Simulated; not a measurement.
Single sheet of SnSe2 (a trial structure of the 1T type):

```
Sn Se
1.0
     3.82460    0.00000    0.00000
    -1.91230    3.31220    0.00000
     0.00000    0.00000   32.00000
Sn Se
1 2
Direct
  0.00000 0.00000 0.50000
  0.33333 0.66667 0.55003
  0.66667 0.33333 0.44997
```

Method: DFT PBE+D3(BJ), scalar-relativistic, plane waves, PAW. Cutoff 420 eV; k points 12×12×1 on the computed 6-atom cell (Γ-centred); Gaussian smearing, width 0.02 eV; no spin polarisation. The sheet is isolated along c (Coulomb cut-off).

Two copies are stacked at this cell; shifts count in fractions of a and b, turns are about the origin, and heights relax. Binding counts from two free sheets, negative where bound; one atom of each layer keeps its place in the plane.

Question: What binding, spacing and gap does each stacking have?

Answer:
| stacking | binding (meV/Å²) | centre to centre (Å) | between outer atoms (Å) | gap (mesh and path) |
| --- | --- | --- | --- | --- |
| Upper layer shifted by (0, 0) | -22.1 | 6.00 | 2.80 | 0.64 eV |
| Upper layer shifted by (0.333, 0.667) | -18.8 | 6.24 | 3.05 | 0.47 eV |
| Upper layer shifted by (0.667, 0.333) | -13.0 | 6.88 | 3.68 | 0.70 eV |
| Upper layer shifted by (0.5, 0) | -15.2 | 6.62 | 3.42 | 0.62 eV |
| Upper layer turned by 180 degrees and shifted by (0, 0) | -12.4 | 6.95 | 3.75 | 0.63 eV |
| Upper layer turned by 180 degrees and shifted by (0.333, 0.667) | -21.9 | 6.02 | 2.81 | 0.61 eV |
| Upper layer turned by 180 degrees and shifted by (0.667, 0.333) | -21.9 | 6.02 | 2.81 | 0.61 eV |
| Upper layer turned by 180 degrees and shifted by (0.5, 0) | -19.7 | 6.19 | 2.98 | 0.42 eV |

Gaps are read on the k points sampled, so a band crossing between them can be missed.

Wall times, where recorded: PBE+D3(BJ) cell relaxation (3 atoms), 35 s; PBE+D3(BJ) relaxation (8 runs, 6 atoms), 1.7 to 10 min each. They ran on 2 threads of Arm Neoverse V2. Launch command: `dft run input.yaml --threads 2 --pin off --max-ram 5120MiB --backend cpu --events-out ev --progress --plain --runs-dir out`. The times give a sense of scale, and aren't a controlled comparison. The hosts were shared, and the program was a development build.
